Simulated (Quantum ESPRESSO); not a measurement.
# KF (Carobbiite): modes at Γ and the response to a field, part 2 of 5

Which modes does KF (Carobbiite) have at the zone centre?

Quantum ESPRESSO 7.5; DFT PBE, scalar-relativistic, plane waves, GBRV ultrasoft pseudopotentials.

So far. Step 2 (A first look): A gap of 6.2 eV opens on this mesh, so the crystal is taken as an insulator; the start stands at 1.4 GPa. Step 4 (Ground state): The cell stands at 0.081 GPa, close enough for phonons.

### 5. Linear response at Γ

At q = 0 one unit cell holds all displacements; symmetry groups them into irreducible representations that are solved one by one. The response to a field gives ε∞ and the Born charges, which polar modes need.

Input file ph.in:

```
phonons
 &inputph
    prefix='x',
    outdir='./tmp',
    fildyn='g.dyn',
    tr2_ph=1.0d-18,
    epsil=.true.,
 /
0.000000000000 0.000000000000 0.000000000000
```

Launch:

```bash
$ OMP_NUM_THREADS=1 mpirun -n 4 ph.x -nk 4 -in ph.in > ph.out
```

What it wrote:

```text
[banners, grids, parts of the stress and lines that vanish by symmetry left out]
[banner, memory and clock lines left out]
Program PHONON v.7.5

     ./tmp/x.save/

     IMPORTANT: XC functional enforced from input :
     Exchange-correlation= PBE
                           (   1   4   3   4   0   0   0)
     Any further DFT definition will be discarded
     Please, verify this is what you really want

     G-vector sticks info

     Reading collected, re-writing distributed wavefunctions in ./tmp/

     Number and degeneracy of irreps per q-point
       N         xq(1)         xq(2)         xq(3)   N irreps
       1   0.000000000   0.000000000   0.000000000       2
        3   3

     Calculation of q =    0.0000000   0.0000000   0.0000000

     phonons

     bravais-lattice index     =            0
     lattice parameter (alat)  =       7.2325  a.u.
     unit-cell volume          =     267.5207 (a.u.)^3
     number of atoms/cell      =            2
     number of atomic types    =            2
     kinetic-energy cut-off    =      55.0000  Ry
     charge density cut-off    =     440.0000  Ry
     convergence threshold     =      1.0E-18
     beta                      =       0.7000
     number of iterations used =            4
     Exchange-correlation= PBE
                           (   1   4   3   4   0   0   0)

     celldm(1)=    7.23254  celldm(2)=    0.00000  celldm(3)=    0.00000
     celldm(4)=    0.00000  celldm(5)=    0.00000  celldm(6)=    0.00000

     crystal axes: (cart. coord. in units of alat)
               a(1) = ( -0.7071  0.0000  0.7071 )
               a(2) = (  0.0000  0.7071  0.7071 )
               a(3) = ( -0.7071  0.7071  0.0000 )

     reciprocal axes: (cart. coord. in units 2 pi/alat)
               b(1) = ( -0.7071 -0.7071  0.7071 )
               b(2) = (  0.7071  0.7071  0.7071 )
               b(3) = ( -0.7071  0.7071 -0.7071 )

     Atoms inside the unit cell:

     Cartesian axes

     site n.  atom      mass           positions (alat units)
        1  K      39.0983   tau(    1) = (    0.00000    0.00000    0.00000  )
        2  F      18.9984   tau(    2) = (   -0.70711    0.70711    0.70711  )

     Computing dynamical matrix for
                    q = (   0.0000000   0.0000000   0.0000000 )

     49 Sym.Ops. (with q -> -q+G )

     G cutoff =  583.0081  (  41655 G-vectors)     FFT grid: ( 50, 50, 50)
     G cutoff =  291.5040  (  14649 G-vectors)  smooth grid: ( 36, 36, 36)
     number of k points=    29
                       cart. coord. in units 2pi/alat
        k(    1) = (   0.0000000   0.0000000   0.0000000), wk =   0.0039062
        k(    2) = (  -0.0883883   0.0883883  -0.0883883), wk =   0.0312500
        k(    3) = (  -0.1767767   0.1767767  -0.1767767), wk =   0.0312500
        [... further k-points left out ...]

     PseudoPot. # 1 for K  read from file:
     ./pseudo/K.upf
     Pseudo is Ultrasoft + core correction, Zval =  9.0
     Using radial grid of  841 points,  6 beta functions with:
                l(1) =   0
                l(2) =   0
                l(3) =   1
                l(4) =   1
                l(5) =   2
                l(6) =   2
     Q(r) pseudized with  6 coefficients,  rinner =    1.500   1.500   1.500
                                                       1.500   1.500

     PseudoPot. # 2 for F  read from file:
     ./pseudo/F.upf
     Pseudo is Ultrasoft, Zval =  7.0
     Using radial grid of  799 points,  4 beta functions with:
                l(1) =   0
                l(2) =   0
                l(3) =   1
                l(4) =   1
     Q(r) pseudized with  8 coefficients,  rinner =    0.950   0.950   0.950

     Mode symmetry, O_h (m-3m)  point group:

     Electric field:
     Dielectric constant
     Born effective charges as d Force / d E

     Atomic displacements:
     There are    2 irreducible representations

     Representation     1      3 modes -  To be done

     Representation     2      3 modes -  To be done

     Alpha used in Ewald sum =   2.8000

     Electric Fields Calculation

      iter #   1   av.it.:   6.9
      thresh= 1.000E-02 alpha_mix =  0.700 |ddv_scf|^2 =  2.419E-08

      iter #   2   av.it.:  12.2
      thresh= 1.555E-05 alpha_mix =  0.700 |ddv_scf|^2 =  3.036E-09

      iter #   3   av.it.:  12.1
      thresh= 5.510E-06 alpha_mix =  0.700 |ddv_scf|^2 =  2.454E-10

      iter #   4   av.it.:  11.5
      thresh= 1.567E-06 alpha_mix =  0.700 |ddv_scf|^2 =  1.745E-12

      iter #   5   av.it.:  11.6
      thresh= 1.321E-07 alpha_mix =  0.700 |ddv_scf|^2 =  1.662E-14

      iter #   6   av.it.:  12.3
      thresh= 1.289E-08 alpha_mix =  0.700 |ddv_scf|^2 =  1.728E-16

      iter #   7   av.it.:  12.2
      thresh= 1.314E-09 alpha_mix =  0.700 |ddv_scf|^2 =  4.539E-18

      iter #   8   av.it.:  12.5
      thresh= 2.131E-10 alpha_mix =  0.700 |ddv_scf|^2 =  7.792E-20

     End of electric fields calculation

          Dielectric constant in cartesian axis

          (       1.955742201       0.000000000       0.000000000 )
          (      -0.000000000       1.955742201      -0.000000000 )
          (       0.000000000      -0.000000000       1.955742201 )

          Effective charges (d Force / dE) in cartesian axis without acoustic sum rule applied (asr)

           atom    1  K     Mean Z*:        1.13306
      Ex  (        1.13306        0.00000        0.00000 )
      Ey  (        0.00000        1.13306       -0.00000 )
      Ez  (        0.00000       -0.00000        1.13306 )
           atom    2  F     Mean Z*:       -1.13082
      Ex  (       -1.13082       -0.00000       -0.00000 )
      Ey  (       -0.00000       -1.13082        0.00000 )
      Ez  (       -0.00000        0.00000       -1.13082 )

          Effective charges Sum: Mean:        0.00224
              0.00224        0.00000       -0.00000
              0.00000        0.00224        0.00000
              0.00000        0.00000        0.00224

          Effective charges (d Force / dE) in cartesian axis with asr applied:
           atom    1  K     Mean Z*:        1.13194
      E*x (        1.13194        0.00000        0.00000 )
      E*y (        0.00000        1.13194       -0.00000 )
      E*z (        0.00000       -0.00000        1.13194 )
           atom    2  F     Mean Z*:       -1.13194
      E*x (       -1.13194       -0.00000       -0.00000 )
      E*y (       -0.00000       -1.13194        0.00000 )
      E*z (       -0.00000        0.00000       -1.13194 )

     Representation #   1 modes #   1   2   3

     Self-consistent Calculation

      iter #   1   av.it.:   6.9
      thresh= 1.000E-02 alpha_mix =  0.700 |ddv_scf|^2 =  4.410E-07

      iter #   2   av.it.:  12.7
      thresh= 6.641E-05 alpha_mix =  0.700 |ddv_scf|^2 =  2.090E-09

      iter #   3   av.it.:  13.2
      thresh= 4.572E-06 alpha_mix =  0.700 |ddv_scf|^2 =  2.348E-10

      iter #   4   av.it.:  12.7
      thresh= 1.532E-06 alpha_mix =  0.700 |ddv_scf|^2 =  5.626E-12

      iter #   5   av.it.:  12.4
      thresh= 2.372E-07 alpha_mix =  0.700 |ddv_scf|^2 =  2.556E-14

      iter #   6   av.it.:  12.5
      thresh= 1.599E-08 alpha_mix =  0.700 |ddv_scf|^2 =  1.530E-16

[...]
End of self-consistent calculation

     Convergence has been achieved

     Representation #   2 modes #   4   5   6

     Self-consistent Calculation

[...]
iter #   2   av.it.:  12.9
      thresh= 6.576E-05 alpha_mix =  0.700 |ddv_scf|^2 =  4.592E-08

      iter #   3   av.it.:  12.7
      thresh= 2.143E-05 alpha_mix =  0.700 |ddv_scf|^2 =  1.413E-10

      iter #   4   av.it.:  12.5
      thresh= 1.189E-06 alpha_mix =  0.700 |ddv_scf|^2 =  4.838E-13

      iter #   5   av.it.:  12.0
      thresh= 6.955E-08 alpha_mix =  0.700 |ddv_scf|^2 =  8.262E-15

      iter #   6   av.it.:  11.9
      thresh= 9.090E-09 alpha_mix =  0.700 |ddv_scf|^2 =  1.057E-16

      iter #   7   av.it.:  12.9
      thresh= 1.028E-09 alpha_mix =  0.700 |ddv_scf|^2 =  1.117E-18

      iter #   8   av.it.:  12.5
      thresh= 1.057E-10 alpha_mix =  0.700 |ddv_scf|^2 =  6.430E-20

     End of self-consistent calculation

     Convergence has been achieved

     Number of q in the star =    1
     List of q in the star:
          1   0.000000000   0.000000000   0.000000000

          Dielectric constant in cartesian axis

          (       1.955742201       0.000000000       0.000000000 )
          (      -0.000000000       1.955742201      -0.000000000 )
          (       0.000000000      -0.000000000       1.955742201 )

          Effective charges (d Force / dE) in cartesian axis without acoustic sum rule applied (asr)

           atom    1  K     Mean Z*:        1.13306
      Ex  (        1.13306        0.00000        0.00000 )
      Ey  (        0.00000        1.13306       -0.00000 )
      Ez  (        0.00000       -0.00000        1.13306 )
           atom    2  F     Mean Z*:       -1.13082
      Ex  (       -1.13082       -0.00000       -0.00000 )
      Ey  (       -0.00000       -1.13082        0.00000 )
      Ez  (       -0.00000        0.00000       -1.13082 )

          Effective charges Sum: Mean:        0.00224
              0.00224        0.00000       -0.00000
              0.00000        0.00224        0.00000
              0.00000        0.00000        0.00224

          Effective charges (d Force / dE) in cartesian axis with asr applied:
           atom    1  K     Mean Z*:        1.13194
      E*x (        1.13194        0.00000        0.00000 )
      E*y (        0.00000        1.13194       -0.00000 )
      E*z (        0.00000       -0.00000        1.13194 )
           atom    2  F     Mean Z*:       -1.13194
      E*x (       -1.13194       -0.00000       -0.00000 )
      E*y (       -0.00000       -1.13194        0.00000 )
      E*z (       -0.00000        0.00000       -1.13194 )

     Diagonalizing the dynamical matrix

     q = (    0.000000000   0.000000000   0.000000000 )

 **************************************************************************
     freq (    1) =      -0.058575 [THz] =      -1.953844 [cm-1]
     freq (    2) =      -0.058575 [THz] =      -1.953844 [cm-1]
     freq (    3) =      -0.058575 [THz] =      -1.953844 [cm-1]
     freq (    4) =       4.995928 [THz] =     166.646229 [cm-1]
     freq (    5) =       4.995928 [THz] =     166.646229 [cm-1]
     freq (    6) =       4.995928 [THz] =     166.646229 [cm-1]
 **************************************************************************

     Mode symmetry, O_h (m-3m)  point group:

     freq (   1-   3) =         -2.0  [cm-1]   --> T_1u G_15  G_4- I
     freq (   4-   6) =        166.6  [cm-1]   --> T_1u G_15  G_4- I
```

The job ended after 77 s (4 MPI ranks of Arm Neoverse V2, shared host; 5.1 min of CPU time).

Read from the output:

```yaml
miss_of_the_charge_sum_rule: 0.002240 e
largest_acoustic_frequency_at_the_zone_centre_before_the_sum_rule: -1.95 cm⁻¹
highest_optical_zone_centre_mode_no_lo_to_term: 166.7 cm⁻¹
lowest_optical_zone_centre_mode: 166.7 cm⁻¹
mean_high_frequency_dielectric_constant: 1.956
largest_born_charge_in_size_third_of_the_trace: 1.133 e
```

Born charge (rows field, columns displacement), before the sum rule (e), principal values of the symmetric part by kind of site:

```
atom  atoms with these values    low  middle   high   mean
  K1                        1   1.13    1.13   1.13   1.13
  F2                        1  -1.13   -1.13  -1.13  -1.13
```

In full for K1:

```
1.13 0.00 0.00
0.00 1.13 0.00
0.00 0.00 1.13
```

High-frequency dielectric tensor:

```
1.96 0.00 0.00
0.00 1.96 0.00
0.00 0.00 1.96
```

The acoustic modes at Γ come out as far as 1.9 cm⁻¹ from zero, where they should vanish, a small numerical error; the Born charges miss their sum rule by 0.0022 e, which is good.

### 6. Modes with the sum rule

A rigid shift of the crystal must cost nothing, but grids and finite bases break this; the acoustic sum rule is imposed before the matrix is diagonalised again. With Born charges the intensities follow, and the static dielectric tensor.

Input file dynmat.in:

```
 &input
    fildyn='g.dyn',
    asr='simple',
    fileig='dynmat.eig',
    lperm=.true.,
 /
```

Launch:

```bash
$ dynmat.x -in dynmat.in > dynmat.out
```

What it wrote:

```text
[banner, memory and clock lines left out]
Program DYNMAT v.7.5

     Reading Dynamical Matrix from file g.dyn
     ...Force constants read
     ...epsilon and Z* read
     A direction for q was not specified:TO-LO splitting will be absent

     Polarizability (A^3 units)
     multiply by 0.758391 for Clausius-Mossotti correction
         3.015031   -0.000000    0.000000
         0.000000    3.015031   -0.000000
         0.000000   -0.000000    3.015031

     IR activities are in (D/A)^2/amu units

# mode   [cm-1]    [THz]      IR
    1     -0.00   -0.0000    0.0000
    2     -0.00   -0.0000    0.0000
    3      0.00    0.0000    0.0000
    4    166.66    4.9965    2.3120
    5    166.66    4.9965    2.3120
    6    166.66    4.9965    2.3120

Electronic dielectric permittivity tensor (relative, adimensional)
         1.955742   -0.000000    0.000000
         0.000000    1.955742   -0.000000
         0.000000   -0.000000    1.955742

 ... with zone-center polar mode contributions
         6.433878    0.000000    0.000000
         0.000000    6.433878    0.000000
         0.000000    0.000000    6.433878
```

It took 0.45 s on 1 thread.

Read from the output:

```yaml
mean_static_dielectric_constant: 6.434
```

Unit eigenvectors of the mass-weighted matrix after the sum rule; no LO-TO term. Modes at Γ, with each element's share of the kinetic energy:

| mode | frequency (cm⁻¹) | symmetry | K % | F % |
| --- | --- | --- | --- | --- |
| 1 | 0.0 | acoustic | 67 | 33 |
| 2 | 0.0 | acoustic | 67 | 33 |
| 3 | 0.0 | acoustic | 67 | 33 |
| 4 | 166.7 | T1u | 33 | 67 |
| 5 | 166.7 | T1u | 33 | 67 |
| 6 | 166.7 | T1u | 33 | 67 |

Displacements in mode 5 (166.7 cm⁻¹), the largest set to 1:
```
K1   0.00 -0.49  0.00
F2   0.00  1.00  0.00
```

Degenerate modes summed, no LO-TO term. Infrared lines, with heights relative to the strongest:

| position (cm⁻¹) | lines merged | label | IR intensity, relative |
| --- | --- | --- | --- |
| 167 | 3 | T1u | 100 |

Static dielectric tensor (ions relaxed, fixed cell):

```
6.43 0.00 0.00
0.00 6.43 0.00
0.00 0.00 6.43
```

The rule moves no optical mode by more than 0.1 cm⁻¹.

[end of part 2 of 5]

[Host names and launcher messages were left out of these logs when they were recorded.]

[Logs are printed without paths, hosts, clocks, repeated set-up lines and the standing remarks that a program may print on its own settings, such as how far it seeks lower states.]

[Hosts, paths, dates, database ids (printed as entryN), source tags and the programs' standing remarks are cut or masked in the printed files.]
